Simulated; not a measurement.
The calculation used DFT PBE, scalar-relativistic, plane waves, PAW. All cells share a 420 eV cutoff and Γ-centred k meshes spaced at most about 0.3 Å⁻¹ (about 0.25 or finer for metals, 2π included). No spin polarisation.

Energies over the elements count from the elements' standard structures at the same level, with no fitted energy shifts.

All energies are static (0 K, no zero-point motion). Larger cells and other orderings weren't all tried, so the list isn't exhaustive. These runs have no spin–orbit coupling, which can matter for Te. An odd number of electrons in the primitive cell allows no gap without spin; a larger cell or a magnetic state could open one. The reference form of Te is held partly by dispersion forces, which this level lacks.

A search for InTe4 gave 11 distinct relaxed structures. Coordination counts Te atoms around In (those within 1.25 times the shortest such distance or 1.15 times the sum of covalent radii; a plus sign parts nearer from farther groups; the shortest distance is added where it is long for a bond). Cells relaxed within their symmetry can be saddle points.

Q: What is the best candidate for InTe4?

A: The one with space group R-3m (No. 166), reached from: a cell proposed by chemical analogy. It has a = 4.446 Å, c = 28.042 Å, 32.0 Å³/atom, no gap on the mesh. In has 6 Te at 3.10 Å; Te on its first site is surrounded by 3 In at 3.10 Å and 3 Te at 3.29 Å; Te on its second site is surrounded by 6 Te at 3.11–3.29 Å. Its energy over the elements is −0.08 eV/atom. A negative formation energy is needed for stability but isn't enough: competing phases decide. An observed structure of this formula, if there is one, may be missing.

```cif
data_structure
_symmetry_space_group_name_H-M 'R-3m:H'
_symmetry_Int_Tables_number 166
_cell_length_a 4.4464
_cell_length_b 4.4464
_cell_length_c 28.0419
_cell_angle_alpha 90.000
_cell_angle_beta 90.000
_cell_angle_gamma 120.000
_cell_volume 480.14
loop_
_atom_site_label
_atom_site_type_symbol
_atom_site_symmetry_multiplicity
_atom_site_Wyckoff_symbol
_atom_site_fract_x
_atom_site_fract_y
_atom_site_fract_z
_atom_site_occupancy
In1 In 3 a 0.00000 0.00000 0.00000 1
Te1 Te 6 c 0.66667 0.33333 0.72881 1
Te2 Te 6 c 0.00000 0.00000 0.80209 1
```

Q: How much higher is the I-43m structure with 35.3 Å³/atom and coordination In 4+4 (reached from: SiF4 type (I-43m))?

A: 0.32 eV/atom. It has no gap on its mesh.

Q: How much higher is the I4/mmm structure with 42.8 Å³/atom and coordination In 8 from 3.6 Å (reached from: random cell)?

A: 108 meV/atom. It has no gap on its mesh.
